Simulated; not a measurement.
# Si: from a guess to a relaxed structure

Where does this trial cell of Si go when cell and atoms are let free?

Computed with an electronic-structure code (DFT PBE, scalar-relativistic, plane waves, PAW, unless a step's input says otherwise).

### Step 1. The system as given

Symmetry: R32, No. 155, trigonal system. Conventional cell: a = 7.959 Å, b = 7.959 Å, c = 3.215 Å, α = 90.00°, β = 90.00°, γ = 120.00°. Si (site symmetry 32) has 6 Si at 2.22 Å as nearest neighbours. Si (site symmetry 2) is surrounded by 4 Si at 2.22 Å.

Coordinates:

```
Si
1.0
     3.97966    2.29766    1.07182
    -3.97966    2.29766    1.07182
     0.00000   -4.59532    1.07182
Si
4
Direct
  0.50000 0.50000 0.50000
  0.80795 0.19205 0.00000
  0.19205 0.00000 0.80795
  0.00000 0.80795 0.19205
```

The cell is invented: 4-, 6-connected net of one element (R32, No. 155). Lengths come from tabulated atomic sizes and are only a guess.

### Step 2. The guess as it stands, on a coarse mesh

Contents of input.yaml:

```yaml
crystal:
  lattice:
    - [3.97966134, 2.29765854, 1.07182255]
    - [-3.97966134, 2.29765854, 1.07182255]
    - [0.0, -4.59531709, 1.07182255]
  atoms:
    - { symbol: Si, position: [0.5, 0.5, 0.5] }
    - { symbol: Si, position: [0.80794999, 0.19205001, 0.0] }
    - { symbol: Si, position: [0.19205001, 0.0, 0.80794999] }
    - { symbol: Si, position: [0.0, 0.80794999, 0.19205001] }
basis:
  ecutwfc: 420
kpoints:
  mp_grid: { grid: [6, 6, 6] }
hamiltonian:
  xc: pbe
scf:
  occupations: { method: gaussian, width: 0.1 }
  lower_state_search: "off"
output:
  forces: true
  stress: true
  eigenvalues: true
```

Launch:

```console
> dft run input.yaml --threads 1 --pin off --max-ram 2560MiB --backend cpu --events-out ev --progress --plain --runs-dir out
```

The program printed, cut to the lines that bear on the results:

```text
Warning: RAYON_NUM_THREADS=1 ignored (pool sized by the plan → 1); use --threads N
[...]
Pseudopotentials: kind: paw
Pseudopotential: Si, paw, valence charge 4, recommended cutoff 420 eV (normal), Si.paw
Functional definition: PBE
[...]
Crystal: 4 atoms, lattice volume = 58.804 Å³
Basis set: ecut = 420 eV, 1155 PW (Γ), exchange–correlation on 64×64×64 points (8 copies of the dense FFT grid, shifted against one another)
Bands: 12, of which v1, the nominal top of the filled ones, is band 8 counted from 1 (7 counted from 0)
Symmetry: 6 space group operations
Space group: R32 (ITA 155), of the structure as read, at distance tolerance 3.9e-5 Å
k-points: 32 of 216 (time reversal used)
[...]
SCF iter   1: F=—  HF=-2538.908816 eV  |F-HF|=—  |Δ(HF+E_count)|=         —  Δρ=4.84e-3  dr2=1.22e-2  ethr=1.77e-3  ⟨swp⟩=6.8  Hψ=2981  notcnv=0
[...]
SCF iter   6: F=-2538.908201 eV  HF=-2538.908201 eV  |F-HF|=1.24e-8  |Δ(HF+E_count)|=   1.07e-6  Δρ=1.15e-5  dr2=8.10e-8  ethr=6.25e-10  ⟨swp⟩=4.8  Hψ=2209  notcnv=0
[...]
SCF converged after 6 iterations
Free energy (F): -2538.908201 eV
[...]
E sigma→0 (E₀):  -2538.902430 eV
Entropy (-TS):   -0.011541 eV (-2.885 meV/atom)
Fermi energy:    10.073244 eV
[...]
--- Forces (eV/Å), atoms counted from 1 ---
  atom   1  Si    -0.00000000     0.00000000    -0.00000000
  atom   2  Si    -0.05247220     0.00000000     0.00000000
  atom   3  Si     0.02623610     0.04544225     0.00000000
  atom   4  Si     0.02623610    -0.04544225    -0.00000000
[...]
--- Stress (GPa, compression-positive) ---
       38.674368      -0.000000       0.000000
       -0.000000      38.674368      -0.000000
        0.000000      -0.000000      46.403602
  P = ⅓ Tr σ = 41.2508 GPa (412.508 kbar)
--- Band table (eV; the first three rows and the last of 32) ---
  k-point 0: bands = ["-5.2704", "1.2929", "3.1263", "3.1263", "5.9475", "5.9475", "7.8392", "10.3626", "10.3626", "10.9296", "11.8797", "14.8604"]
[...]
```

Wall time 3.3 s (1 thread of Arm Neoverse V1, shared host); peak memory 0.31 GiB.

From the probe: pressure 41.3 GPa, largest force 0.05 eV/Å, gap on this mesh none (metal). A guess like this is first relaxed loosely on the coarse mesh.

### Step 3. A loose first relaxation

Changes to input.yaml since step 2:

```diff
@@ -23 +23,6 @@
   eigenvalues: true
+relax:
+  adjacent_minimum: "off"
+  f_tol: 0.04
+  max_steps: 70
+  cell: { stress_tol: 0.4 }
```

Launch:

```console
> dft run input.yaml --threads 1 --pin off --max-ram 2560MiB --backend cpu --events-out ev --progress --plain --runs-dir out
```

The program printed:

```text
Warning: RAYON_NUM_THREADS=1 ignored (pool sized by the plan → 1); use --threads N
Engine: dft, aarch64-unknown-linux-gnu
[... 3 set-up lines as earlier in the session ...]
  parameter kappa = 0.804
  parameter beta = 0.06672455060314922
  exchange = pbe_x(kappa = kappa, mu = beta*pi^2/3)
  correlation = pbe_c(beta = beta)
Crystal: 4 atoms, lattice volume = 58.804 Å³
Basis set: ecut = 420 eV, 1155 PW (Γ), exchange–correlation on 64×64×64 points (8 copies of the dense FFT grid, shifted against one another)
Bands: 12, of which v1, the nominal top of the filled ones, is band 8 counted from 1 (7 counted from 0)
[... 2 set-up lines as earlier in the session ...]
k-points: 32 of 216 (time reversal used)
Non-local potential: Si, projectors of the file, l = 0: 2, l = 1: 2, l = 2: 2
PAW form: soft (Blöchl's): semilocal exchange-correlation on the pseudo side does not see the compensation charge
PAW one-centre angular grid: Si, 110 points (default); XC on 64 Gauss nodes
Initial density: superposition of atomic densities (neutral atoms: chi_scale 0, normalization atom), corrected by the library's trained network
Initial wavefunctions: pseudopotential atomic-orbital guess
Functional: x = pbe(κ = 0.804, μ = 0.2195149727645171), c = pbe(β = 0.06672455060314922)
SCF iter   1: F=—  HF=-2538.908815 eV  |F-HF|=—  |Δ(HF+E_count)|=         —  Δρ=4.84e-3  dr2=1.22e-2  ethr=1.77e-3  ⟨swp⟩=6.8  Hψ=2981  notcnv=0
preconditioner: auto → Kerker (q_TF=auto, 2.196 Å⁻¹)  [metal: Δε(μ)=0.004 eV  Ē_g=8.672 eV  σ=0.100 eV  W_gap=0.02  n_scr=12 (ndim 8)  ℏωp=19.4 eV  f_vac=0.000  D(μ)=2.23/eV (n_scr^D=12)]
SCF iter   2: F=—  HF=-2538.908349 eV  |F-HF|=—  |Δ(HF+E_count)|=   4.67e-4  Δρ=2.69e-3  dr2=3.86e-3  ethr=7.64e-5  ⟨swp⟩=1.3  Hψ=668  notcnv=0
SCF iter   3: F=—  HF=-2538.908164 eV  |F-HF|=—  |Δ(HF+E_count)|=   1.85e-4  Δρ=3.30e-4  dr2=1.35e-4  ethr=2.41e-5  ⟨swp⟩=2.4  Hψ=648  notcnv=0
SCF iter   4: F=—  HF=-2538.908193 eV  |F-HF|=—  |Δ(HF+E_count)|=   2.91e-5  Δρ=1.41e-4  dr2=2.90e-5  ethr=8.41e-7  ⟨swp⟩=2.3  Hψ=641  notcnv=0
SCF iter   5: F=—  HF=-2538.908200 eV  |F-HF|=—  |Δ(HF+E_count)|=   6.90e-6  Δρ=4.49e-5  dr2=1.72e-6  ethr=1.81e-7  ⟨swp⟩=2.4  Hψ=610  notcnv=0
SCF iter   6: F=-2538.908201 eV  HF=-2538.908201 eV  |F-HF|=1.24e-8  |Δ(HF+E_count)|=   1.07e-6  Δρ=1.15e-5  dr2=8.09e-8  ethr=6.25e-10  ⟨swp⟩=4.8  Hψ=2218  notcnv=0
SCF 1 converged in 6 iterations: F = -2538.908201 eV  dr2 = 8.09e-8
relax step   1: F+E_penalty+E_count = -2538.90820083 eV  Δ(F+E_penalty+E_count) = +0.000e0 eV  max|allowed force component| = 5.247e-2 eV/Å  Δτ_max = 0.0000 Å  P = +41.251 GPa  Ω = 58.804 Å³  (6 SCF iters, dr2 threshold 1.00e-7 eV, accepted)
Crystal: 4 atoms, lattice volume = 67.422 Å³
Basis set: ecut = 420 eV, 1311 PW (Γ), exchange–correlation on 64×64×64 points (8 copies of the dense FFT grid, shifted against one another)
Initial density: handed on by an earlier stage of this run
Initial wavefunctions: those handed on with the density
iter 1 solved again at ethr=8.53e-4 eV; its pass at ethr=3.10e-3 eV (dr2=1.36e-1 eV) is discarded
SCF iter   1: F=—  HF=-2540.435979 eV  |F-HF|=—  |Δ(HF+E_count)|=         —  Δρ=9.40e-3  dr2=1.35e-1  ethr=8.53e-4  ⟨swp⟩=1.0  Hψ=3174  notcnv=0
preconditioner: auto → Kerker (q_TF=auto, 2.147 Å⁻¹)  [metal: Δε(μ)=0.081 eV  Ē_g=8.049 eV  σ=0.100 eV  W_gap=0.43  n_scr=12 (ndim 8)  ℏωp=18.1 eV  f_vac=0.000  D(μ)=1.26/eV (n_scr^D=6)]
SCF iter   2: F=—  HF=-2540.402070 eV  |F-HF|=—  |Δ(HF+E_count)|=   3.39e-2  Δρ=5.75e-3  dr2=5.72e-2  ethr=8.46e-4  ⟨swp⟩=1.0  Hψ=384  notcnv=0
SCF iter   3: F=—  HF=-2540.382547 eV  |F-HF|=—  |Δ(HF+E_count)|=   1.95e-2  Δρ=1.45e-3  dr2=3.29e-3  ethr=3.58e-4  ⟨swp⟩=2.9  Hψ=669  notcnv=0
SCF iter   4: F=—  HF=-2540.384114 eV  |F-HF|=—  |Δ(HF+E_count)|=   1.57e-3  Δρ=3.34e-4  dr2=1.02e-4  ethr=2.06e-5  ⟨swp⟩=2.4  Hψ=589  notcnv=0
SCF iter   5: F=—  HF=-2540.384371 eV  |F-HF|=—  |Δ(HF+E_count)|=   2.57e-4  Δρ=1.21e-4  dr2=1.21e-5  ethr=6.39e-7  ⟨swp⟩=2.0  Hψ=629  notcnv=0
SCF iter   6: F=-2540.384413 eV  HF=-2540.384412 eV  |F-HF|=3.69e-7  |Δ(HF+E_count)|=   4.15e-5  Δρ=1.58e-5  dr2=1.37e-7  ethr=2.50e-9  ⟨swp⟩=6.0  Hψ=2575  notcnv=0
SCF 2 converged in 6 iterations: F = -2540.384413 eV  dr2 = 1.37e-7
relax step   2: F+E_penalty+E_count = -2540.38441287 eV  Δ(F+E_penalty+E_count) = -1.476e0 eV  max|allowed force component| = 2.763e-1 eV/Å  Δτ_max = 0.0022 Å  P = +16.312 GPa  Ω = 67.422 Å³  energy of the carried Pulay correction = -1.931e-3 eV  (6 SCF iters, dr2 threshold 4.00e-7 eV, accepted)
Crystal: 4 atoms, lattice volume = 74.097 Å³
Basis set: ecut = 420 eV, 1473 PW (Γ), exchange–correlation on 64×64×64 points (8 copies of the dense FFT grid, shifted against one another)
iter 1 solved again at ethr=2.62e-4 eV; its pass at ethr=3.10e-3 eV (dr2=4.19e-2 eV) is discarded
SCF iter   1: F=—  HF=-2540.899478 eV  |F-HF|=—  |Δ(HF+E_count)|=         —  Δρ=5.70e-3  dr2=4.19e-2  ethr=2.62e-4  ⟨swp⟩=1.0  Hψ=3188  notcnv=0
preconditioner: auto → Kerker (q_TF=auto, 2.113 Å⁻¹)  [metal: Δε(μ)=0.066 eV  Ē_g=7.711 eV  σ=0.100 eV  W_gap=0.35  n_scr=12 (ndim 8)  ℏωp=17.3 eV  f_vac=0.004  D(μ)=0.81/eV (n_scr^D=0)]
SCF iter   2: F=—  HF=-2540.890842 eV  |F-HF|=—  |Δ(HF+E_count)|=   8.64e-3  Δρ=3.52e-3  dr2=1.80e-2  ethr=2.62e-4  ⟨swp⟩=1.0  Hψ=384  notcnv=0
SCF iter   3: F=—  HF=-2540.886171 eV  |F-HF|=—  |Δ(HF+E_count)|=   4.67e-3  Δρ=7.65e-4  dr2=1.07e-3  ethr=1.13e-4  ⟨swp⟩=2.3  Hψ=641  notcnv=0
SCF iter   4: F=—  HF=-2540.886807 eV  |F-HF|=—  |Δ(HF+E_count)|=   6.36e-4  Δρ=2.07e-4  dr2=6.33e-5  ethr=6.69e-6  ⟨swp⟩=2.5  Hψ=612  notcnv=0
SCF iter   5: F=—  HF=-2540.886942 eV  |F-HF|=—  |Δ(HF+E_count)|=   1.35e-4  Δρ=7.75e-5  dr2=6.80e-6  ethr=3.95e-7  ⟨swp⟩=2.1  Hψ=624  notcnv=0
SCF iter   6: F=-2540.886960 eV  HF=-2540.886960 eV  |F-HF|=2.30e-7  |Δ(HF+E_count)|=   1.81e-5  Δρ=1.19e-5  dr2=1.04e-7  ethr=2.50e-9  ⟨swp⟩=5.8  Hψ=2516  notcnv=0
SCF 3 converged in 6 iterations: F = -2540.886960 eV  dr2 = 1.04e-7
relax step   3: F+E_penalty+E_count = -2540.88696008 eV  Δ(F+E_penalty+E_count) = -5.025e-1 eV  max|allowed force component| = 1.629e-1 eV/Å  Δτ_max = 0.0139 Å  P = +5.747 GPa  Ω = 74.097 Å³  energy of the carried Pulay correction = -3.255e-3 eV  (6 SCF iters, dr2 threshold 4.00e-7 eV, accepted)
Crystal: 4 atoms, lattice volume = 78.620 Å³
Basis set: ecut = 420 eV, 1557 PW (Γ), exchange–correlation on 64×64×64 points (8 copies of the dense FFT grid, shifted against one another)
iter 1 solved again at ethr=9.07e-5 eV; its pass at ethr=3.10e-3 eV (dr2=1.45e-2 eV) is discarded
SCF iter   1: F=—  HF=-2540.985002 eV  |F-HF|=—  |Δ(HF+E_count)|=         —  Δρ=3.79e-3  dr2=1.47e-2  ethr=9.07e-5  ⟨swp⟩=1.1  Hψ=3162  notcnv=0
preconditioner: auto → Kerker (q_TF=auto, 2.092 Å⁻¹)  [metal: Δε(μ)=0.063 eV  Ē_g=7.494 eV  σ=0.100 eV  W_gap=0.34  n_scr=12 (ndim 8)  ℏωp=16.8 eV  f_vac=0.010  D(μ)=1.20/eV (n_scr^D=6)]
SCF iter   2: F=—  HF=-2540.982756 eV  |F-HF|=—  |Δ(HF+E_count)|=   2.25e-3  Δρ=2.33e-3  dr2=6.05e-3  ethr=9.07e-5  ⟨swp⟩=1.0  Hψ=384  notcnv=0
SCF iter   3: F=—  HF=-2540.981838 eV  |F-HF|=—  |Δ(HF+E_count)|=   9.18e-4  Δρ=3.96e-4  dr2=3.12e-4  ethr=3.78e-5  ⟨swp⟩=2.2  Hψ=640  notcnv=0
SCF iter   4: F=—  HF=-2540.982066 eV  |F-HF|=—  |Δ(HF+E_count)|=   2.28e-4  Δρ=1.29e-4  dr2=4.21e-5  ethr=1.95e-6  ⟨swp⟩=2.5  Hψ=612  notcnv=0
SCF iter   5: F=—  HF=-2540.982115 eV  |F-HF|=—  |Δ(HF+E_count)|=   4.84e-5  Δρ=4.80e-5  dr2=3.66e-6  ethr=2.63e-7  ⟨swp⟩=2.1  Hψ=617  notcnv=0
SCF iter   6: F=-2540.982121 eV  HF=-2540.982121 eV  |F-HF|=1.59e-7  |Δ(HF+E_count)|=   6.28e-6  Δρ=9.74e-6  dr2=8.90e-8  ethr=2.50e-9  ⟨swp⟩=5.0  Hψ=2430  notcnv=0
SCF 4 converged in 6 iterations: F = -2540.982121 eV  dr2 = 8.90e-8
relax step   4: F+E_penalty+E_count = -2540.98212113 eV  Δ(F+E_penalty+E_count) = -9.516e-2 eV  max|allowed force component| = 7.534e-2 eV/Å  Δτ_max = 0.0153 Å  P = +1.203 GPa  Ω = 78.620 Å³  energy of the carried Pulay correction = -4.081e-3 eV  (6 SCF iters, dr2 threshold 4.00e-7 eV, accepted)
Crystal: 4 atoms, lattice volume = 79.409 Å³
iter 1 solved again at ethr=1.56e-5 eV; its pass at ethr=3.10e-3 eV (dr2=2.50e-3 eV) is discarded
SCF iter   1: F=—  HF=-2540.995200 eV  |F-HF|=—  |Δ(HF+E_count)|=         —  Δρ=1.32e-3  dr2=2.73e-3  ethr=1.56e-5  ⟨swp⟩=2.6  Hψ=3043  notcnv=0
preconditioner: auto → Kerker (q_TF=auto, 2.089 Å⁻¹)  [metal: Δε(μ)=0.094 eV  Ē_g=7.448 eV  σ=0.100 eV  W_gap=0.48  n_scr=12 (ndim 8)  ℏωp=16.7 eV  f_vac=0.000  D(μ)=1.06/eV (n_scr^D=6)]
SCF iter   2: F=—  HF=-2540.994646 eV  |F-HF|=—  |Δ(HF+E_count)|=   5.54e-4  Δρ=7.68e-4  dr2=9.48e-4  ethr=1.56e-5  ⟨swp⟩=1.0  Hψ=387  notcnv=0
SCF iter   3: F=—  HF=-2540.994387 eV  |F-HF|=—  |Δ(HF+E_count)|=   2.60e-4  Δρ=1.37e-4  dr2=4.77e-5  ethr=5.93e-6  ⟨swp⟩=2.6  Hψ=596  notcnv=0
SCF iter   4: F=—  HF=-2540.994401 eV  |F-HF|=—  |Δ(HF+E_count)|=   1.39e-5  Δρ=5.65e-5  dr2=9.12e-6  ethr=2.98e-7  ⟨swp⟩=2.5  Hψ=607  notcnv=0
SCF iter   5: F=—  HF=-2540.994402 eV  |F-HF|=—  |Δ(HF+E_count)|=   1.29e-6  Δρ=2.62e-5  dr2=1.02e-6  ethr=5.70e-8  ⟨swp⟩=2.5  Hψ=630  notcnv=0
SCF iter   6: F=-2540.994403 eV  HF=-2540.994403 eV  |F-HF|=9.55e-8  |Δ(HF+E_count)|=   1.52e-6  Δρ=4.66e-6  dr2=2.37e-8  ethr=2.50e-9  ⟨swp⟩=6.9  Hψ=2243  notcnv=0
SCF 5 converged in 6 iterations: F = -2540.994403 eV  dr2 = 2.37e-8
relax step   5: F+E_penalty+E_count = -2540.99440341 eV  Δ(F+E_penalty+E_count) = -1.228e-2 eV  max|allowed force component| = 1.798e-2 eV/Å  Δτ_max = 0.0001 Å  P = +0.056 GPa  Ω = 79.409 Å³  energy of the carried Pulay correction = -4.219e-3 eV  (6 SCF iters, dr2 threshold 4.00e-7 eV, accepted)
Basis set: ecut = 420 eV, 1557 PW (Γ), exchange–correlation on 72×72×72 points (8 copies of the dense FFT grid, shifted against one another)
Initial wavefunctions: pseudopotential atomic-orbital guess (no wavefunctions were taken with the density)
iter 1 solved again at ethr=2.59e-7 eV; its pass at ethr=3.10e-3 eV (dr2=4.15e-5 eV) is discarded
SCF iter   1: F=—  HF=-2541.015277 eV  |F-HF|=—  |Δ(HF+E_count)|=         —  Δρ=3.90e-4  dr2=1.18e-5  ethr=2.59e-7  ⟨swp⟩=3.2  Hψ=4113  notcnv=0
preconditioner: auto → none  [insulator: Δε(μ)=0.099 eV  Ē_g=7.452 eV  σ=0.100 eV  W_gap=0.50  n_scr=12 (ndim 8)  ℏωp=16.7 eV  f_vac=0.000  D(μ)=1.08/eV (n_scr^D=6)  ε∞_Penn≈6.0]
SCF iter   2: F=—  HF=-2541.015379 eV  |F-HF|=—  |Δ(HF+E_count)|=   1.02e-4  Δρ=1.99e-4  dr2=3.04e-6  ethr=7.40e-8  ⟨swp⟩=2.5  Hψ=621  notcnv=0
SCF iter   3: F=—  HF=-2541.015420 eV  |F-HF|=—  |Δ(HF+E_count)|=   4.07e-5  Δρ=6.40e-6  dr2=7.04e-8  ethr=1.90e-8  ⟨swp⟩=2.0  Hψ=641  notcnv=0
SCF iter   4: F=—  HF=-2541.015422 eV  |F-HF|=—  |Δ(HF+E_count)|=   2.02e-6  Δρ=2.85e-6  dr2=1.27e-8  ethr=4.40e-10  ⟨swp⟩=2.0  Hψ=600  notcnv=0
SCF iter   5: F=-2541.015422 eV  HF=-2541.015422 eV  |F-HF|=1.15e-9  |Δ(HF+E_count)|=   1.08e-9  Δρ=1.11e-6  dr2=4.24e-10  ethr=1.60e-11  ⟨swp⟩=5.9  Hψ=1836  notcnv=0
SCF 6 converged in 5 iterations: F = -2541.015422 eV  dr2 = 4.24e-10
relax step   6: F+E_penalty+E_count = -2541.01542179 eV  Δ(F+E_penalty+E_count) = -2.102e-2 eV  max|allowed force component| = 1.855e-2 eV/Å  Δτ_max = 0.0000 Å  P = +0.306 GPa  Ω = 79.409 Å³  stress off target by 3.61e-1 GPa  SCF on the basis re-selected at this cell (its energy is not comparable with the rows above)  (5 SCF iters)
basis re-selected at this cell: Δ(F+E_penalty+E_count) = -2.102e-2 eV, ΔP = +0.250 GPa vs the last step (what re-selecting the basis moved, of the pressure what is left beyond the Pulay correction that the steps carried, after the strain that the cell walked since its last selection, with what the two solves' SCF thresholds leave and, on support functions, any second-order correction that the steps lacked; it is no measure of the basis error at this ecutwfc). The dense FFT grid was sized anew with the basis: this SCF ran on 36×36×36 points, the steps before it on 32×32×32, so part of this shift can come from that change (see relax.cell in the input reference). This SCF's stress stands 3.61e-1 GPa from its target on what of the cell is left free (relax.cell.stress_tol is 4.00e-1 GPa) and its largest allowed force component is 1.85e-2 eV/Å (relax.f_tol is 4.00e-2 eV/Å): within both
SCF converged after 5 iterations
Free energy (F): -2541.015422 eV
Harris-Foulkes:  -2541.015422 eV  (|F-HF|=1.15e-9)
Internal energy: -2541.010040 eV  (E = F + TS)
E sigma→0 (E₀):  -2541.012731 eV
Entropy (-TS):   -0.005381 eV (-1.345 meV/atom)
Fermi energy:    6.351958 eV
--- Per-component energies (eV) ---
  E_band       = 19.187615
  E_kinetic    = 160.505731
  E_local      = -142.870939  (includes V_loc(G=0)·N_el)
  E_nonlocal   = 102.824370
  E_hartree    = 47.190887
  E_xc         = -220.879658
  E_vxc        = -187.067266  (∫ρ·V_xc dr)
  E_paw        = -2049.701002  (= ΣΔE_a)
  E_vpaw       = -8.586207  (= ΣTr[D̂ρ^β])
  E_aug_tail   = 0.000027  (compensation charges beyond the density's cutoff)
  E_ewald      = -438.079456
  E_smearing   = -0.005381  (= −TS)
  E_closure    = 0.000000  (closes the sum)
  Σ components = -2541.015422   (vs F -2541.015422, Δ=0.00e0)
--- Forces (eV/Å), atoms counted from 1 ---
  atom   1  Si    -0.00000000     0.00000000     0.00000000
  atom   2  Si    -0.01854720     0.00000000    -0.00000000
  atom   3  Si     0.00927360     0.01606235     0.00000000
  atom   4  Si     0.00927360    -0.01606235    -0.00000000
  max |Σ_I F_I| component: 2.57e-16 eV/Å
--- Stress (GPa, compression-positive) ---
        0.361123       0.000000      -0.000000
        0.000000       0.361123       0.000000
       -0.000000       0.000000       0.195490
  P = ⅓ Tr σ = 0.3059 GPa (3.059 kbar)
--- Band table (eV; the first three rows and the last of 32) ---
  k-point 0: bands = ["-6.4269", "-1.3569", "-0.1766", "-0.1766", "3.1754", "3.1754", "5.7350", "7.5289", "7.5289", "7.9483", "9.1477", "11.3299"]
  k-point 1: bands = ["-6.0265", "-1.4822", "0.0811", "0.5532", "3.0263", "3.4270", "3.6450", "4.7906", "7.3260", "8.6742", "11.0391", "11.4295"]
  k-point 2: bands = ["-4.8413", "-1.2574", "-0.1997", "0.8841", "1.5836", "2.5849", "4.1254", "5.0014", "5.5074", "7.7904", "9.2970", "10.3018"]
  k-point 31: bands = ["-2.2837", "-1.7539", "-1.6363", "-1.6363", "2.1931", "2.1931", "5.9951", "6.0933", "6.0933", "7.7534", "8.4575", "8.4575"]
--- Relaxed structure (5 steps of the walk, 5 accepted, 1 SCFs on fresh bases) ---
  F+E_penalty+E_count = -2541.01542179 eV   max|allowed force component| = 1.855e-2 eV/Å   (the final SCF, on the basis selected at the relaxed cell)
  cell:  # Å, volume = 79.4094 Å³
    - [4.524071617007071, 2.6119739641705793, 1.1200107260172842]
    - [-4.524071617007071, 2.6119739641705793, 1.1200107260172842]
    - [2.8322789571171642e-27, -5.223947933565953, 1.1200107138325526]
  atoms:
    - { symbol: Si, position: [0.5000000000000001, 0.5000000000000001, 0.5000000000000001] }
    - { symbol: Si, position: [0.8045667875741869, 0.19543321242581316, 0.0] }
    - { symbol: Si, position: [0.19543321242581302, -5.551115123125783e-17, 0.804566787574187] }
    - { symbol: Si, position: [0.0, 0.8045667875741869, 0.1954332124258131] }
```

It took 26 s on 1 thread of Arm Neoverse V1, shared host; peak memory 0.35 GiB.

The steps of the relaxation:

```csv
step,energy from step 1 (eV/cell),largest force component (eV/Å),pressure (GPa),volume (Å³)
1,0.0000,0.0525,41.25,58.80
2,-1.4762,0.2763,16.31,67.42
3,-1.9788,0.1629,5.75,74.10
4,-2.0739,0.0753,1.20,78.62
5,-2.0862,0.0180,0.06,79.41
6,-2.1072,0.0185,0.31,79.41
```

Step 1 is the start. Step 6 repeats the geometry before it on a plane-wave basis chosen anew for that cell, so its energy need not be comparable with the rows above.

Lengths and angles in the start's conventional setting:

|  | before | after | change |
| --- | --- | --- | --- |
| a (Å) | 7.959 | 9.048 | +13.7 % |
| b (Å) | 7.959 | 9.048 | +13.7 % |
| c (Å) | 3.215 | 3.360 | +4.5 % |
| volume (Å³/atom) | 14.70 | 19.85 | +35.0 % |
| shortest distance (Å) | 2.218 | 2.434 | +9.7 % |
| space group (0.01 Å) | R32 | R32 | same |

The run keeps the 6 symmetry operations of the start, so it could not have lowered the symmetry.

(Part 1 of 2 ends here.)
